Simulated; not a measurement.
# Structure search for Zn₂GaO₂

The calculation used DFT PBE, scalar-relativistic, plane waves, PAW. All cells share a 420 eV cutoff and Γ-centred k meshes spaced at most about 0.3 Å⁻¹ (about 0.25 or finer for metals, 2π included). No spin polarisation.

Formation energies are uncorrected and refer to the elements' standard structures at the same level (O₂ as a molecule).

These are static total energies at zero pressure. The comparison covers the computed candidates alone. Weakly bound directions are ill-defined at this level, which has no dispersion term (P-3m1, P6/mmm at 18.1 Å³/atom, P6/mmm at 21.5 Å³/atom), and this can change margins and order among such cells. In P-3m1, I4/mmm, P4/mmm at 20.3 Å³/atom, P6/mmm at 18.1 Å³/atom, P6/mmm at 21.5 Å³/atom and others an odd number of electrons in the primitive cell allows no gap without spin; a larger cell or a magnetic state could open one.

Invented guesses were relaxed alike, and ends that match in structure were merged. ΔE counts from the first row. Coordination counts O atoms around Ga and Zn (those within 1.25 times the shortest such distance or 1.15 times the sum of covalent radii, 1.27 where that leaves under three; a plus sign parts nearer from farther groups; the shortest distance is added where it exceeds 1.18 times the sum of covalent radii). The ends were matched against large subsets of the Crystallography Open Database and the Materials Project, so a missing match doesn't prove that a structure is unreported.

```tsv
#	reached from	type and space group	atoms	Å³/atom	coordination	ΔE (meV/atom)	gap on mesh (eV)	in databases
1	Y2SO2 type (P-3m1)	P-3m1 (No. 164)	5	15.7	Zn 3+1, Ga 6 from 3.5 Å	0	0.00	no match
2	ZrCo2Si2 type (I4/mmm)	I4/mmm (No. 139)	5	13.6	Zn 4, Ga 8 from 3.0 Å	245	0.00	no match
3	random cell	P4/mmm (No. 123)	5	20.3	Zn 2, Ga 4 from 2.7 Å	385	0.00	no match
4	random cell	P6/mmm (No. 191)	5	18.1	Zn 2, Ga 6 from 3.1 Å	442	0.00	no match
5	random cell	P6/mmm (No. 191)	5	21.5	Zn 2, Ga 12 from 3.9 Å	559	0.00	no match
6	random cell	P4/mmm (No. 123)	5	15.9	Zn 2, Ga 6 from 2.6 Å	827	0.00	no match
```

The lowest: Space group P-3m1 (No. 164), trigonal, a = 3.335 Å, c = 8.154 Å. Around Zn lie 3 O at 1.93 Å, 1 O at 2.40 Å, 3 Zn at 3.07 Å, 6 Zn at 3.34 Å and 3 Ga at 3.46 Å; Ga has 6 Ga at 3.34 Å, 6 O at 3.46 Å and 6 Zn at 3.46 Å; around O lie 3 Zn at 1.93 Å, 1 Zn at 2.40 Å, 3 O at 3.08 Å, 6 O at 3.34 Å and 3 Ga at 3.46 Å. Its energy over the elements is −0.89 eV/atom. A negative formation energy is needed for stability but isn't enough: competing phases decide. An observed structure of this formula, if there is one, may be missing.

```
Zn Ga O
1.0
     3.33519    0.00000    0.00000
    -1.66760    2.88836    0.00000
     0.00000    0.00000    8.15407
Zn Ga O
2 1 2
Direct
  0.66667 0.33333 0.64699
  0.33333 0.66667 0.35301
  0.00000 0.00000 0.00000
  0.33333 0.66667 0.64757
  0.66667 0.33333 0.35243
```

The second: Space group I4/mmm (No. 139), tetragonal, a = 3.873 Å, c = 9.045 Å. Zn is surrounded by 4 O at 2.08 Å, 5 Ga at 3.01–3.13 Å and 5 Zn at 3.02–3.12 Å; Ga has 8 O at 2.98 Å and 10 Zn at 3.01–3.13 Å; O is surrounded by 4 Zn at 2.08 Å, 4 O at 2.74 Å and 4 Ga at 2.98 Å. Counting O atoms around Ga and Zn, the first has Zn 3+1, Ga 6 from 3.5 Å and the second has Zn 4, Ga 8 from 3.0 Å. Cells relaxed within their symmetry can be saddle points. Some candidate types were left out of the draw beforehand, so a known form may be missing.
